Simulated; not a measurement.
The calculation used an electronic-structure code, DFT PBE, scalar-relativistic, plane waves, PAW. The final run on the 8-atom cell used 420 eV, a Γ-centred 6×6×6 mesh, 0.02 eV smearing and no spin polarisation.

Formation energies are uncorrected and count from the elements' standard states at the same level.

Question: Propose a candidate for a tetragonal semiconductor that holds Be and 2 more elements, with a gap near 1.1 eV, a formation energy near −0.42 eV/atom and about 32 Å³ per atom, in a cell of 8 atoms. Its symmetry should be I-42m (No. 121).

Answer: BeCd3Te4, space group I-42m (No. 121). Be has 4 Te at 2.48 Å; Cd on a site of symmetry -4 has 4 Te at 2.85 Å; Cd on a site of symmetry -42m is surrounded by 4 Te at 2.88 Å; Te has 1 Be at 2.48 Å and 3 Cd at 2.85–2.88 Å.

```cif
data_structure
_symmetry_space_group_name_H-M 'I-42m'
_symmetry_Int_Tables_number 121
_cell_length_a 6.3786
_cell_length_b 6.3786
_cell_length_c 12.6802
_cell_angle_alpha 90.000
_cell_angle_beta 90.000
_cell_angle_gamma 90.000
_cell_volume 515.91
loop_
_atom_site_label
_atom_site_type_symbol
_atom_site_symmetry_multiplicity
_atom_site_Wyckoff_symbol
_atom_site_fract_x
_atom_site_fract_y
_atom_site_fract_z
_atom_site_occupancy
Be1 Be 2 a 0.00000 0.00000 0.00000 1
Cd1 Cd 4 d 0.50000 0.00000 0.25000 1
Cd2 Cd 2 b 0.50000 0.50000 0.00000 1
Te1 Te 8 i 0.27657 0.27657 0.38609 1
```

| Property | Result |
| --- | --- |
| Volume per atom | 32.24 Å³ |
| Density | 5.51 g/cm³ |
| Formation energy | −0.418 eV/atom |
| Gap on the 6×6×6 mesh of the 8-atom cell | 1.07 eV |

The cell was found from a proposed guess, not taken from experiment. Other answers may fit too; this one was computed.

These runs have no spin–orbit coupling, which can matter for Te. Kohn–Sham gaps at this level usually fall short of measured ones. The missing spin–orbit coupling can work the other way here. The reference form of Te is held partly by dispersion forces, which this level lacks. Symmetry constrained the relaxation, so the result can be a saddle point.

Timing: of two of the runs behind this (PBE cell relaxation; inputs of 8 atoms), the shorter needed 1.9 min of wall time and the longer 4.3 min, on one thread of Intel Xeon Platinum 8259CL (Skylake/Cascade Lake). Launch command: `dft run input.yaml --threads 1 --pin off --max-ram 2560MiB --backend cpu --events-out ev --progress --plain --runs-dir out`. The hosts were shared, and the program was a development build.
